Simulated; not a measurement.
**Structure search for La3YO6**

Computed with DFT PBE, scalar-relativistic, plane waves, PAW. All cells share a 420 eV cutoff and Γ-centred k meshes spaced at most about 0.3 Å⁻¹ (2π included). No spin polarisation.

Energies over the elements count from the elements' standard structures at the same level (O₂ as a molecule), with no fitted energy shifts.

All energies are static (0 K, no zero-point motion). Only the structures computed here compete, so a lower one can exist. Kohn–Sham gaps at this level usually fall short of measured ones.

Invented guesses were relaxed alike, and ends that match in structure were merged. ΔE counts from the first row. Coordination counts O atoms around La and Y (those within 1.25 times the shortest such distance or 1.15 times the sum of covalent radii, 1.27 where that leaves under three; a plus sign parts nearer from farther groups; a slash parts the counts of unlike sites). The ends were matched against large subsets of the Crystallography Open Database and the Materials Project, so a missing match doesn't prove that a structure is unreported.

| # | reached from | type and space group | atoms | Å³/atom | coordination | ΔE (meV/atom) | gap on mesh (eV) | in databases | checks |
| --- | --- | --- | --- | --- | --- | --- | --- | --- | --- |
| 1 | La/Y ordered on a cell of La2O3 | P3m1 (No. 156) | 10 | 15.9 | La 4+3/7, Y 4+3 | 0 | 3.90 | no match | phonons real on a 2×2×1 q mesh, imaginary between its points (to 9i cm⁻¹, which can come from the interpolation) |
| 2 | La and Y ordered on corundum sites | R3 (No. 146) | 10 | 17.0 | La 6, Y 6 | 2 | 3.93 | no match | no imaginary mode at Γ (other wave vectors untested) |
| 3 | La/Y ordered on a cell of La2O3 | P1 (No. 1) | 10 | 18.3 | La 5+1/6, Y 6 | 56 | 3.40 | no match | - |
| 4 | La/Y ordered on a cell of La2O3, changed on relaxing | P-6m2 (No. 187) | 10 | 22.0 | La 6, Y 6 | 197 | 1.65 | no match | - |

The first two are tied within the noise. The first: Space group P3m1 (No. 156), trigonal, a = 3.880 Å, c = 12.227 Å. Around La on its first site lie 4 O at 2.33–2.44 Å and 3 O at 2.78 Å; around La on its second site lie 3 O at 2.36 Å, 1 O at 2.51 Å, 3 O at 2.68 Å and 3 Y at 3.73 Å; around La on its third site lie 3 O at 2.36 Å, 4 O at 2.56–2.66 Å, 1 O at 3.41 Å and 3 Y at 3.69 Å; Y is surrounded by 4 O at 2.23–2.29 Å, 3 O at 2.69 Å, 1 O at 3.68 Å and 6 La at 3.69–3.73 Å; O on its first site is surrounded by 1 Y at 2.23 Å, 3 La at 2.36 Å, 3 O at 2.85 Å and 3 O at 3.15 Å; 5 more sites not described. Its energy over the elements is −3.401 eV/atom. A negative formation energy is needed for stability but isn't enough: competing phases decide. An observed structure of this formula, if there is one, may be missing.

```cif
data_structure
_symmetry_space_group_name_H-M 'P3m1'
_symmetry_Int_Tables_number 156
_cell_length_a 3.8800
_cell_length_b 3.8800
_cell_length_c 12.2273
_cell_angle_alpha 90.000
_cell_angle_beta 90.000
_cell_angle_gamma 120.000
_cell_volume 159.41
loop_
_atom_site_label
_atom_site_type_symbol
_atom_site_symmetry_multiplicity
_atom_site_Wyckoff_symbol
_atom_site_fract_x
_atom_site_fract_y
_atom_site_fract_z
_atom_site_occupancy
La1 La 1 a 0.00000 0.00000 0.87256 1
La2 La 1 c 0.66667 0.33333 0.12773 1
La3 La 1 c 0.66667 0.33333 0.61158 1
Y1 Y 1 a 0.00000 0.00000 0.37139 1
O1 O 1 a 0.00000 0.00000 0.18878 1
O2 O 1 a 0.00000 0.00000 0.67270 1
O3 O 1 c 0.66667 0.33333 0.33285 1
O4 O 1 c 0.66667 0.33333 0.82115 1
O5 O 1 b 0.33333 0.66667 0.00762 1
O6 O 1 b 0.33333 0.66667 0.49363 1
```

The second: Space group R3 (No. 146), trigonal, a = 6.139 Å, c = 15.617 Å. La on its first site is surrounded by 3 O at 2.37 Å, 3 O at 2.52 Å, 4 La at 3.51–3.67 Å, 3 La at 3.93 Å, 6 O at 4.08–4.14 Å, 1 La at 4.26 Å and 6 Y at 4.34–4.46 Å; La on its second site is surrounded by 3 O at 2.39 Å, 3 O at 2.54 Å, 1 La at 3.51 Å and 3 Y at 3.63 Å; Y has 6 O at 2.28–2.35 Å, 4 La at 3.44–3.63 Å, 3 La at 3.96 Å, 6 O at 4.21–4.26 Å and 7 La at 4.34–4.46 Å; around O on its first site lie 1 Y at 2.28 Å and 3 La at 2.41–2.54 Å; 2 more sites not described. Counting O atoms around La and Y, the first has La 4+3/7, Y 4+3 and the second has La 6, Y 6. Shaken at random and relaxed again, row 2 came back. Shaken at random and relaxed again, row 3 came back. Cells without such a test can be saddle points.

```cif
data_structure
_symmetry_space_group_name_H-M 'R3:H'
_symmetry_Int_Tables_number 146
_cell_length_a 6.1391
_cell_length_b 6.1391
_cell_length_c 15.6171
_cell_angle_alpha 90.000
_cell_angle_beta 90.000
_cell_angle_gamma 120.000
_cell_volume 509.74
loop_
_atom_site_label
_atom_site_type_symbol
_atom_site_symmetry_multiplicity
_atom_site_Wyckoff_symbol
_atom_site_fract_x
_atom_site_fract_y
_atom_site_fract_z
_atom_site_occupancy
La1 La 3 a 0.33333 0.66667 0.30474 1
La2 La 3 a 0.66667 0.33333 0.19588 1
La3 La 3 a 0.33333 0.66667 0.03197 1
Y1 Y 3 a 0.00000 0.00000 0.14475 1
O1 O 9 b 0.69091 0.04914 0.08307 1
O2 O 9 b 0.27711 0.99273 0.24671 1
```
